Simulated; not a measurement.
**LiSeO$_{3}$: reading a single point**

```
Li Se O
1.0
     6.00592    0.00000    0.00000
     0.00000    5.00469    0.00000
    -1.21910    0.00000    3.88563
Li Se O
2 2 6
Direct
  0.70160 0.25000 0.34730
  0.29840 0.75000 0.65270
  0.15660 0.25000 0.06390
  0.84340 0.75000 0.93610
  0.10810 0.25000 0.67350
  0.89190 0.75000 0.32650
  0.32870 0.48550 0.17430
  0.67130 0.98550 0.82570
  0.67130 0.51450 0.82570
  0.32870 0.01450 0.17430
```

Method: PBE, no spin polarisation; PAW, plane waves to 420 eV, 5×5×6 Γ-centred mesh, fermi-dirac occupations (width 0.0187 eV), atoms fixed.

Formation energy: -0.46 eV an atom against the elements' usual phases (free molecules for gases, crystals otherwise, with no correction for O₂ or N₂), so it is bound against them; other compounds may still compete. Relaxing would lower it.
Charges: Bader charges in e: Li +0.93, Se +2.48, O -1.16 to -1.12. In the mean Se gives up most and O takes most.
Contacts: Se–O at 1.53 Å: least valence density 2.12 e/Å³ and ELF 0.73 there. Li–O at 2.40 Å: least valence density 0.06 e/Å³ and ELF 0.01 there. Both are smooth PAW fields, read partly inside the augmentation spheres.
Electronic structure: It is a metal, with about 5.4 states/eV a cell as the mean within 0.25 eV of the Fermi level, mostly O p (75 %).
Forces: The largest is on O5 (and as large on other atoms): 9.51 eV/Å, components (-0.76, 0.00, -9.48). It makes 168° with the line to a nearest neighbour, Se3 at 1.53 Å, pointing away from it.

Origin: a known structure type with other elements, at an estimated volume, so it need not be a known compound. Caveats: many states at the Fermi level without spin polarisation, so a magnetic state may lie lower; atoms or cell far from equilibrium.

The run behind this (10 atoms in its input) needed 1.8 min of wall time on one thread (processor not recorded). The program was a development build.
